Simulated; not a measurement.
**Quadrupolar parameters in SnO2 at a changed volume**

The cell is a diffraction structure from the COD, relaxed with PBE at fixed cell and then changed (volume scaled by 0.96, ions relaxed).

```
CELL_PARAMETERS angstrom
4.67397 0.00000 0.00000
0.00000 4.67397 0.00000
0.00000 0.00000 3.14343
ATOMIC_POSITIONS crystal
Sn 0.00000 0.00000 0.00000
Sn 0.50000 0.50000 0.50000
O 0.30462 0.30462 0.00000
O 0.19538 0.80462 0.50000
O 0.69538 0.69538 0.00000
O 0.80462 0.19538 0.50000
```

Atom numbers follow the list; atoms alike are taken as one site, whose name carries the number of the first.

Method: Kohn–Sham DFT, PBE, plane waves and PAW, scalar-relativistic, 420 eV cutoff, Γ-centred 7×7×9 k-points, Fermi–Dirac smearing 0.02 eV.

C_Q = eQV_zz/h, which is 24.18 MHz for Q = 1 b and V_zz = 10²¹ V/m²; η = (V_xx − V_yy)/V_zz. Directions are in the Cartesian axes of the cell vectors above, for the atom listed; none is given where the gradient is under 0.02 or η is above 0.95.

```json
{"site": "Sn", "first atom": "1", "first shell": "6 O at 2.01–2.03 Å", "V_zz (10²¹ V/m²)": "6.29", "η": "0.24", "direction of V_zz (x, y, z)": "-0.71 0.71 0.00"}
{"site": "O", "first atom": "3", "first shell": "3 Sn at 2.01–2.03 Å", "V_zz (10²¹ V/m²)": "-10.08", "η": "0.15", "direction of V_zz (x, y, z)": "0.71 -0.71 0.00"}
```

At O V_zz stands upright on the plane through its three neighbours (within 1°).

Without spin–orbit coupling (the program notes it for Sn) the gradients can shift by some per cent, and by up to a factor of two, as the program warns. At this changed cell the PBE pressure is 21 GPa.

Run time: the run behind this (6 atoms in its input) took 12 s of wall time on one thread of Intel Xeon 6975P-C (Granite Rapids), with a peak memory of 0.46 GiB. The command was `dft run input.yaml --threads 1 --pin off --max-ram 3072MiB --backend cpu --events-out ev --progress --plain --runs-dir out`. The host was shared, and the program was a development build.
